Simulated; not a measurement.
**VO, settings compared**

The input file (plane waves):

```yaml
crystal:
  lattice:
    - [0.0, 2.20188032, 2.20188032]
    - [2.20188032, 0.0, 2.20188032]
    - [2.20188032, 2.20188032, 0.0]
  atoms:
    - { symbol: V, position: [0.0, 0.0, 0.0], spin: 2.3 }
    - { symbol: O, position: [0.5, 0.5, 0.5] }
kpoints:
  mp_grid: { grid: [7, 7, 7], shift: [0, 0, 0] }
magnetization:
  spin_polarized: true
scf:
  occupations: { method: fermi_dirac, width: 0.0126 }
hamiltonian:
  pseudopotentials: { kind: paw }
  xc: r2scan
basis:
  ecutwfc: 500
output:
  forces: true
  stress: true
  eigenvalues: true
  write_density: true
  write_potential: true
  elf: true
  volumetric_format: npy
relax:
  max_steps: 40
  cell: {}
```

The command:

```bash
dft run input.yaml --threads 1 --pin off --max-ram 2560MiB --backend cpu --events-out ev --progress --plain --runs-dir out
```

Origin of the cell: a known structure type with other elements, at an estimated volume, so it need not be a known compound.

Output of this run (shortened):

```
SCF iter   1: F=—  HF=-3485.561019 eV  Δρ=8.26e-2  dr2=1.98e0  dr2_τ=2.58e-2  dr2_m=2.06e-1  M=2.517 μB ∫|m|=2.517 μB
SCF iter   2: F=—  HF=-3486.320187 eV  Δρ=5.15e-2  dr2=8.22e-1  dr2_τ=1.41e-2  dr2_m=5.12e-2  M=2.710 μB ∫|m|=2.712 μB  defer=28  κ⁻¹=1.0e0(r=1)
SCF iter   3: F=—  HF=-3486.720903 eV  Δρ=2.25e-2  dr2=1.18e-1  dr2_τ=4.84e-3  dr2_m=7.81e-3  M=2.896 μB ∫|m|=2.905 μB  defer=27  κ⁻¹=9.5e-2(r=2)
SCF iter   4: F=—  HF=-3487.011173 eV  Δρ=1.13e-2  dr2=2.52e-2  dr2_τ=1.14e-3  dr2_m=5.50e-3  M=2.965 μB ∫|m|=2.971 μB  defer=27
SCF iter   5: F=—  HF=-3487.021047 eV  Δρ=6.30e-3  dr2=1.16e-2  dr2_τ=4.30e-4  dr2_m=9.43e-5  M=2.965 μB ∫|m|=2.971 μB  defer=27  κ⁻¹=1.0e0(r=1)
[… 3 lines left out …]
SCF iter   9: F=—  HF=-3487.042483 eV  Δρ=2.57e-4  dr2=1.73e-5  dr2_τ=5.37e-7  dr2_m=6.69e-8  M=2.965 μB ∫|m|=2.971 μB  defer=27  κ⁻¹=4.5e-2(r=2)
SCF iter  10: F=—  HF=-3487.042564 eV  Δρ=6.89e-5  dr2=1.64e-6  dr2_τ=4.39e-8  dr2_m=3.95e-8  M=2.965 μB ∫|m|=2.971 μB  defer=27  κ⁻¹=1.1e-2(r=3)
SCF iter  11: F=—  HF=-3487.042571 eV  Δρ=1.88e-5  dr2=1.68e-7  dr2_τ=4.72e-9  dr2_m=2.11e-9  M=2.965 μB ∫|m|=2.971 μB  defer=27  κ⁻¹=1.6e-3(r=4)
SCF iter  12: F=—  HF=-3487.042571 eV  Δρ=8.28e-6  dr2=1.93e-8  dr2_τ=5.84e-10  dr2_m=3.51e-10  M=2.965 μB ∫|m|=2.971 μB  defer=27  κ⁻¹=2.1e-4(r=5)
SCF iter  13: F=-3487.042571 eV  HF=-3487.042571 eV  Δρ=4.43e-6  dr2=5.24e-9  dr2_τ=1.87e-10  dr2_m=9.71e-11  M=2.965 μB ∫|m|=2.971 μB
relax step   1: F+E_penalty+E_count = -3487.042571 eV  Δ(F+E_penalty+E_count) = +0.000e0 eV  max|allowed force component| = 0.0 eV/Å  Δτ_max = 0.0000 Å  P = -4.309 GPa  Ω = 21.351 Å³  (13 SCF […]
relax step   2: F+E_penalty+E_count = -3487.049414 eV  Δ(F+E_penalty+E_count) = -6.843e-3 eV  max|allowed force component| = 0.0 eV/Å  Δτ_max = 0.0000 Å  P = -1.111 GPa  Ω = 20.970 Å³  energy […]
relax step   3: F+E_penalty+E_count = -3487.049964 eV  Δ(F+E_penalty+E_count) = -5.499e-4 eV  max|allowed force component| = 0.0 eV/Å  Δτ_max = 0.0000 Å  P = +0.046 GPa  Ω = 20.841 Å³  energy […]
relax step   4: F+E_penalty+E_count = -3487.049515 eV  Δ(F+E_penalty+E_count) = +4.486e-4 eV  max|allowed force component| = 0.0 eV/Å  Δτ_max = 0.0000 Å  P = +0.051 GPa  Ω = 20.841 Å³  stress off target by 5.13e-2 GPa […]
relax step   5: F+E_penalty+E_count = -3487.049511 eV  Δ(F+E_penalty+E_count) = +4.416e-6 eV  max|allowed force component| = 0.0 eV/Å  Δτ_max = 0.0000 Å  P = -0.001 GPa  Ω = 20.847 Å³  energy […]
relax step   6: F+E_penalty+E_count = -3487.049511 eV  Δ(F+E_penalty+E_count) = -4.266e-10 eV  max|allowed force component| = 0.0 eV/Å  Δτ_max = 0.0000 Å  P = -0.000 GPa  Ω = 20.847 Å³  stress off target by 4.98e-4 GPa […]
SCF 6 converged in 6 iterations: F = -3487.049511 eV  dr2 = 7.07e-12
basis re-selected at this cell: Δ(F+E_penalty+E_count) = -4.266e-10 eV, ΔP = +0.000 GPa vs the last step (what re-selecting the basis moved, of the pressure what is left beyond the Pulay corr […]
SCF converged after 6 iterations
Stability not checked: this state was not tested for a lower state beside it, because the mixer in use, unlike msr1, does not test its closes by its own steps (another_mixer; see scf.mixing.algorithm and scf.lower_state_search)
Magnetization: 2.9650 μB (10.9825 up, 8.0175 down)
Absolute magnetization: 2.9666 μB (∫|ρ↑−ρ↓|, with the PAW one-centre terms)
Spin contamination: 0.0033 ħ² per cell (⟨S²⟩ above its minimum at these occupations)
Per-site moments (μB) at R_I (Å): [(2.286474, 0.901075), (0.108534, 0.901075)]
Free energy (F): -3487.049511 eV
Harris-Foulkes:  -3487.049511 eV  (|F-HF|=5.00e-12)
Internal energy: -3487.048864 eV  (E = F + TS)
E sigma→0 (E₀):  -3487.049187 eV
Entropy (-TS):   -0.000647 eV (-0.324 meV/atom)
Fermi energy:    15.162181 eV
--- Per-component energies (eV) ---
  E_band       = -163.457458
  E_kinetic    = 513.072957
  E_local      = -1221.828491  (includes V_loc(G=0)·N_el)
  E_nonlocal   = 11.143171
  E_hartree    = 527.171945
  E_xc         = -199.200190
  E_vxc        = -288.234556  (∫ρ·V_xc dr)
  E_paw        = -1288.015296  (= ΣΔE_a)
  E_vpaw       = -250.870316  (= ΣTr[D̂ρ^β])
  E_aug_tail   = 0.001225  (compensation charges beyond the density's cutoff)
  E_vtau       = 18.914652  (kinetic-family band-sum trace: ∫τ·v_τ [+ j·A + Jᵃ·Aᵃ] dr)
  E_ewald      = -1829.096464
  E_core_change = -0.297722  (= ΣΔE_core)
  E_smearing   = -0.000647  (= −TS)
  Σ components = -3487.049511   (vs F -3487.049511, Δ=0.00e0)
--- Forces (eV/Å), atoms counted from 1 ---
  atom   1  V     -0.000000     0.000000     0.000000
  atom   2  O      0.000000    -0.000000    -0.000000
  max |Σ_I F_I| component: 0.0 eV/Å
--- Stress (GPa, compression-positive) ---
       -0.000498      -0.000000      -0.000000
       -0.000000      -0.000498      -0.000000
       -0.000000      -0.000000      -0.000498
  P = ⅓ Tr σ = -0.0005 GPa (-0.005 kbar)
--- Relaxed structure (4 steps of the walk, 4 accepted, 2 SCFs on fresh bases) ---
  F+E_penalty+E_count = -3487.049511 eV   max|allowed force component| = 0.0 eV/Å   (the final SCF, on the basis selected at the relaxed cell)
  cell:  # Å, volume = 20.8469 Å³
    - [0.0, 2.184425, 2.184425]
    - [2.184425, 0.0, 2.184425]
    - [2.184425, 2.184425, 0.0]
  atoms:
    - { symbol: V, position: [0.0, 0.0, 0.0] }
    - { symbol: O, position: [0.500000, 0.500000, 0.500000] }
```

The same input was run again with these changes:

1. `kpoints.mp_grid.grid` [7, 7, 7] → [6, 6, 6]; `scf.n_extra_bands` default → 16
2. `scf.convergence.dr2_threshold` default → 1.0e-06
3. `scf.eigensolver.kind` default → davidson; `basis.precision` default → f64
4. `scf.eigensolver.kind` default → davidson; `basis.precision` default → f64; `scf.n_extra_bands` default → 8

```tsv
run	end	SCF iterations	volume (Å³/atom)	max force component (eV/Å)	moment (μB)	ΔE(σ→0) (meV/atom)
base	converged	49	10.42	0.000	2.97	0
1	converged	116	10.36	0.000	2.92	-0.14
2	converged	35	10.42	0.000	2.97	0.00
3	converged	58	10.42	0.000	2.97	0.00
4	converged	60	10.42	0.000	2.97	0.00
```

Energies are compared only where functional, datasets, charge and starting cell are the same.

Caveats of the base run: one start, so the magnetic state may not be the lowest; the k mesh is coarse if the cell is a metal; the relaxation held the start's symmetry, so the end may be a saddle point.

Run 2: the SCF threshold is loose for forces.

Time of the base run: 14 s on 1 thread of Arm Neoverse V2, with other jobs on the host, peak memory 0.35 GiB, from the program's own first density.
